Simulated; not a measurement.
**GeSe: Wannier runs under varied settings**

Which of these Wannier inputs for GeSe end well? Each is run as it stands.

Program: an electronic-structure code. Level of theory: plane waves, PAW; the settings change from run to run, as each input shows. These are calculated values, not measurements.

2 further runs of the same task are left out: 2 that didn't finish.

**1. The system as given**

Symmetry: Pnma, No. 62, orthorhombic system. Conventional cell: a = 11.010 Å, b = 3.804 Å, c = 4.536 Å, α = 90.00°, β = 90.00°, γ = 90.00°. Around Ge (site symmetry m) lie 3 Se at 2.56 Å. Se (site symmetry m) has 3 Ge at 2.56 Å as nearest neighbours.

Structure file:

```
Ge Se
1.0
    11.01030    0.00000    0.00000
     0.00000    3.80433    0.00000
     0.00000    0.00000    4.53638
Ge Se
4 4
Cartesian
  1.3811 2.8532 4.0194
  6.8863 2.8532 2.7852
  4.1240 0.9511 1.7512
  9.6292 0.9511 0.5170
  9.3765 2.8532 2.2128
  3.8714 2.8532 0.0553
  7.1389 0.9511 4.4810
  1.6338 0.9511 2.3235
```

The cell was relaxed beforehand with r2SCAN+rVV10; those runs aren't shown.

**2. Run 1**

Input file input.yaml:

```yaml
crystal:
  lattice:
    - [11.0103040307, 0.0, 0.0]
    - [0.0, 3.8043314008, 0.0]
    - [0.0, 0.0, 4.5363775226]
  atoms:
    - { symbol: Ge, position: [0.1254375725, 0.75, 0.8860310984] }
    - { symbol: Ge, position: [0.6254375725, 0.75, 0.6139689016] }
    - { symbol: Ge, position: [0.3745624275, 0.25, 0.3860310984] }
    - { symbol: Ge, position: [0.8745624275, 0.25, 0.1139689016] }
    - { symbol: Se, position: [0.8516134858, 0.75, 0.4877997051] }
    - { symbol: Se, position: [0.3516134858, 0.75, 0.0122002949] }
    - { symbol: Se, position: [0.6483865142, 0.25, 0.9877997051] }
    - { symbol: Se, position: [0.1483865142, 0.25, 0.5122002949] }
kpoints:
  mp_grid: { grid: [2, 6, 4] }
  band_path:
    path:
      - [[0.0, 0.0, 0.0], [0.5, -5.865190130864e-34, -1.910642240663e-34], [0.5, 0.5, 2.683452726488e-33], [-1.342528083953e-49, 0.5, 2.874516950554e-33], [0.0, 0.0, 0.0], [-1.068068942498e-49, -7.460771400757e-50, 0.5], [0.5, -5.865190130864e-34, 0.5], [0.5, 0.5, 0.5], [-1.068068942498e-49, 0.5, 0.5], [-1.068068942498e-49, -7.460771400757e-50, 0.5]]
      - [[0.5, -5.865190130864e-34, -1.910642240663e-34], [0.5, -5.865190130864e-34, 0.5]]
      - [[-1.342528083953e-49, 0.5, 2.874516950554e-33], [-1.068068942498e-49, 0.5, 0.5]]
      - [[0.5, 0.5, 2.683452726488e-33], [0.5, 0.5, 0.5]]
    npoints: 10
hamiltonian:
  xc: pbe
scf:
  occupations: { method: fixed }
  n_extra_bands: 16
output:
  forces: false
  stress: false
  eigenvalues: true
  wannier:
    kmesh: [2, 4, 4]
    projections: [{ species: Ge, l: s, shell: 4 }, { species: Se, l: p, shell: 4 }]
    minimise: true
    write_hr: true
    conv_tol: 1.0e-08
    max_iter: 3000
    disentanglement: { window: [-1.82, 21.01], frozen_window: [1.18, 9.81] }
```

Run with:

```
$ dft run input.yaml --threads 4 --pin off --max-ram 5529MiB --backend cpu --events-out ev --progress --plain --runs-dir out
```

Standard output:

```text
Warning: RAYON_NUM_THREADS=4 ignored (pool sized by the plan → 4); use --threads N
scf.n_extra_bands = 16 over 60 filled bands (N_el = 120.0): the run solves 76 bands
Engine: dft, x86_64-unknown-linux-gnu
Pseudopotentials: kind: paw
Pseudopotential: Ge, paw, valence charge 14, recommended cutoff 420 eV (normal), Ge.paw
Pseudopotential: Se, paw, valence charge 16, recommended cutoff 420 eV (normal), Se.paw
Functional definition: PBE
  parameter kappa = 0.804
  parameter beta = 0.06672455060314922
  exchange = pbe_x(kappa = kappa, mu = beta*pi^2/3)
  correlation = pbe_c(beta = beta)
Crystal: 8 atoms, lattice volume = 190.015 Å³
Basis set: ecut = 420 eV, 3735 PW (Γ)
Bands: 76, of which v1, the nominal top of the filled ones, is band 60 counted from 1 (59 counted from 0)
Symmetry: 8 space group operations
Space group: Pnma (ITA 62), of the structure as read, at distance tolerance 5.7e-5 Å
k-points: 24 of 48
Non-local potential: Ge, projectors of the file, l = 0: 2, l = 1: 2, l = 2: 3, l = 3: 1
Non-local potential: Se, projectors of the file, l = 0: 2, l = 1: 2, l = 2: 3, l = 3: 1
PAW form: soft (Blöchl's): semilocal exchange-correlation on the pseudo side does not see the compensation charge
PAW one-centre angular grid: Ge, 590 points (default); XC on 64 Gauss nodes
PAW one-centre angular grid: Se, 590 points (default); XC on 64 Gauss nodes
Initial density: superposition of atomic densities (neutral atoms: chi_scale 0, normalization atom), corrected by the library's trained network
Initial wavefunctions: pseudopotential atomic-orbital guess
Functional: x = pbe(κ = 0.804, μ = 0.2195149727645171), c = pbe(β = 0.06672455060314922)
SCF iter   1: F=—  HF=-39058.001560 eV  |F-HF|=—  |Δ(HF+E_count)|=         —  Δρ=1.42e-3  dr2=5.41e-3  ethr=1.77e-3  ⟨swp⟩=4.8  Hψ=5573  notcnv=0  defer=321
preconditioner: auto → Resta (q_TF=auto, 2.527 Å⁻¹)  ε∞=3.8  [insulator: Δε(μ)=0.815 eV  Ē_g=10.219 eV  n_scr=56 (ndim 8)  ℏωp=17.0 eV  f_vac=0.003  ε∞_Penn≈3.8]
SCF iter   2: F=—  HF=-39057.999506 eV  |F-HF|=—  |Δ(HF+E_count)|=   2.05e-3  Δρ=7.69e-4  dr2=1.27e-3  ethr=4.51e-6  ⟨swp⟩=2.2  Hψ=3611  notcnv=0  defer=330
SCF iter   3: F=—  HF=-39057.999947 eV  |F-HF|=—  |Δ(HF+E_count)|=   4.40e-4  Δρ=2.16e-4  dr2=8.31e-5  ethr=1.06e-6  ⟨swp⟩=2.9  Hψ=2983  notcnv=0  defer=330
SCF iter   4: F=—  HF=-39057.999934 eV  |F-HF|=—  |Δ(HF+E_count)|=   1.28e-5  Δρ=9.83e-5  dr2=1.96e-5  ethr=6.92e-8  ⟨swp⟩=2.0  Hψ=3033  notcnv=0  defer=231
SCF iter   5: F=—  HF=-39057.999949 eV  |F-HF|=—  |Δ(HF+E_count)|=   1.47e-5  Δρ=2.59e-5  dr2=1.52e-6  ethr=1.64e-8  ⟨swp⟩=2.0  Hψ=2073  notcnv=0  defer=231
SCF iter   6: F=—  HF=-39057.999950 eV  |F-HF|=—  |Δ(HF+E_count)|=   1.37e-6  Δρ=8.69e-6  dr2=1.41e-7  ethr=1.27e-9  ⟨swp⟩=2.0  Hψ=3033  notcnv=0  defer=231
SCF iter   7: F=-39057.999950 eV  HF=-39057.999950 eV  |F-HF|=4.35e-8  |Δ(HF+E_count)|=   5.71e-8  Δρ=4.50e-6  dr2=3.67e-8  ethr=8.33e-11  ⟨swp⟩=9.6  Hψ=7590  notcnv=0
SCF 1 converged in 7 iterations: F = -39057.999950 eV  dr2 = 3.67e-8
NSCF: frozen V_eff on 124 k-points
NSCF: frozen V_eff on 20 k-points
the Wannier pass solved 20 of the 32 points of its mesh, and has the states at the others by symmetry: states obtained by the crystal's operations at points that were solved too leave a residual of 3.52e-13 eV (read by the count's bands and the next), within 1.67e-5 eV
NSCF: frozen V_eff on 20 k-points
the Wannier pass solved 20 of the 32 points of its mesh, and has the states at the others by symmetry: states obtained by the crystal's operations at points that were solved too leave a residual of 6.12e-13 eV (read by the count's bands and the next), within 1.67e-5 eV
NSCF: frozen V_eff on 20 k-points
the Wannier pass solved 20 of the 32 points of its mesh, and has the states at the others by symmetry: states obtained by the crystal's operations at points that were solved too leave a residual of 3.93e-13 eV (read by the count's bands and the next), within 1.67e-5 eV
SCF converged after 7 iterations
Free energy (F): -39057.999950 eV
Harris-Foulkes:  -39057.999950 eV  (|F-HF|=4.35e-8)
Internal energy: -39057.999950 eV  (E = F + TS)
E sigma→0 (E₀):  -39057.999950 eV
Fermi energy:    8.183107 eV
--- Per-component energies (eV) ---
  E_band       = -2130.182995
  E_kinetic    = 912.273671
  E_local      = -19209.038099  (includes V_loc(G=0)·N_el)
  E_nonlocal   = -725.061731
  E_hartree    = 8940.935477
  E_xc         = -718.226576
  E_vxc        = -649.009221  (∫ρ·V_xc dr)
  E_paw        = -15705.840739  (= ΣΔE_a)
  E_vpaw       = -341.211872  (= ΣTr[D̂ρ^β])
  E_aug_tail   = -0.001238  (compensation charges beyond the density's cutoff)
  E_ewald      = -12553.040716
  E_smearing   = -0.000000  (= −TS)
  E_closure    = -0.000000  (closes the sum)
  Σ components = -39057.999950   (vs F -39057.999950, Δ=0.00e0)
--- Band table (eV; the first three rows and the last of 24) ---
  k-point 0: bands = ["-39.4264", "-39.4263", "-39.4262", "-39.4262", "-39.4250", "-39.4250", "-39.4247", "-39.4246", "-39.3845", "-39.3843", "-39.3842", "-39.3840", "-39.3790", "-39.3789", "-39.3788", "-39.3787", "-39.3666", "-39.3666", "-39.3662", "-39.3661", "-16.3480", "-16.3460", "-16.3428", "-16.3427", "-16.3419", "-16.3414", "-16.3412", "-16.3403", "-16.3127", "-16.3122", "-16.3068", "-16.3065", "-16.3053", "-16.3027", "-16.2953", "-16.2927", "-16.2880", "-16.2880", "-16.2850", "-16.2849", "-6.2910", "-5.9787", "-4.9226", "-4.4346", "0.0629", "0.5887", "2.3411", "2.7389", "2.9097", "4.3317", "4.5104", "4.7034", "4.9798", "5.3484", "6.2533", "6.3025", "6.8030", "7.2082", "7.3311", "8.1831", "9.0106", "10.6223", "10.7492", "10.8278", "11.1185", "11.2780", "11.7265", "12.3176", "13.2334", "13.6299", "13.7700", "14.0996", "14.9302", "15.4717", "15.6685", "15.9809"]
  k-point 1: bands = ["-39.4264", "-39.4263", "-39.4263", "-39.4262", "-39.4250", "-39.4249", "-39.4247", "-39.4247", "-39.3845", "-39.3843", "-39.3842", "-39.3840", "-39.3790", "-39.3789", "-39.3788", "-39.3787", "-39.3666", "-39.3665", "-39.3662", "-39.3662", "-16.3471", "-16.3453", "-16.3434", "-16.3430", "-16.3420", "-16.3418", "-16.3418", "-16.3407", "-16.3113", "-16.3107", "-16.3072", "-16.3066", "-16.3049", "-16.3031", "-16.2950", "-16.2931", "-16.2879", "-16.2875", "-16.2856", "-16.2854", "-6.0330", "-5.7345", "-4.9924", "-4.6043", "-0.4578", "0.4130", "0.9801", "1.7958", "3.3529", "5.0240", "5.2842", "5.6229", "5.6540", "5.6746", "6.2953", "6.5429", "6.7139", "7.1927", "7.8267", "7.9519", "9.3773", "9.7085", "10.2749", "10.6885", "10.9240", "11.1266", "11.7546", "12.0340", "12.2246", "12.4997", "13.0578", "13.8966", "14.8672", "15.2195", "15.6299", "16.2909"]
  k-point 2: bands = ["-39.4263", "-39.4263", "-39.4263", "-39.4263", "-39.4248", "-39.4248", "-39.4248", "-39.4248", "-39.3843", "-39.3843", "-39.3841", "-39.3841", "-39.3789", "-39.3789", "-39.3788", "-39.3788", "-39.3664", "-39.3664", "-39.3663", "-39.3663", "-16.3451", "-16.3451", "-16.3436", "-16.3436", "-16.3428", "-16.3428", "-16.3415", "-16.3415", "-16.3087", "-16.3087", "-16.3079", "-16.3079", "-16.3041", "-16.3041", "-16.2940", "-16.2940", "-16.2869", "-16.2869", "-16.2865", "-16.2865", "-5.4251", "-5.4251", "-5.1424", "-5.1424", "-0.3476", "-0.3476", "0.6700", "0.6700", "4.3975", "4.3975", "5.9773", "5.9773", "6.2419", "6.2419", "6.6678", "6.6678", "7.1917", "7.1917", "7.8018", "7.8018", "9.5624", "9.5624", "10.2883", "10.2883", "10.7179", "10.7179", "10.7436", "10.7436", "11.7630", "11.7630", "13.8456", "13.8456", "16.3776", "16.3776", "16.5024", "16.5024"]
  k-point 23: bands = ["-39.4264", "-39.4264", "-39.4264", "-39.4264", "-39.4243", "-39.4243", "-39.4243", "-39.4243", "-39.3842", "-39.3842", "-39.3842", "-39.3842", "-39.3790", "-39.3790", "-39.3790", "-39.3790", "-39.3662", "-39.3662", "-39.3662", "-39.3662", "-16.3489", "-16.3489", "-16.3489", "-16.3489", "-16.3359", "-16.3359", "-16.3359", "-16.3359", "-16.3097", "-16.3097", "-16.3097", "-16.3097", "-16.3016", "-16.3016", "-16.3016", "-16.3016", "-16.2832", "-16.2832", "-16.2832", "-16.2832", "-4.6125", "-4.6125", "-4.6125", "-4.6125", "0.1711", "0.1711", "0.1711", "0.1711", "3.5670", "3.5670", "3.5670", "3.5670", "4.2314", "4.2314", "4.2314", "4.2314", "6.7732", "6.7732", "6.7732", "6.7732", "10.7735", "10.7735", "10.7735", "10.7735", "12.8636", "12.8636", "12.8636", "12.8636", "14.7765", "14.7765", "14.7765", "14.7765", "15.6241", "15.6241", "15.6241", "15.6241"]
Error: a combination of the trial orbitals is all but absent from the optimal subspace at ik = 4: its weight there is 3.6e-15 of the largest combination's or less, which the computation cannot tell from zero, so that the projections give no starting gauge (the trial orbitals are those of output.wannier.projections, and ik = 4 is k-point 5 of the .win and .amn files); move output.wannier.disentanglement.frozen_window, whose bands are always kept in the subspace
```

It took 21 s on 4 threads of Intel Xeon 6975P-C (Granite Rapids), shared host; peak memory 1.2 GiB.

What is wrong: The run stopped with an error. Some combination of the trial orbitals has almost no weight, at one k point, in the states chosen from the window. Cure: choose trial orbitals that match the bands, or move the windows as the message advises.

(Continued in part 2 of 2.)
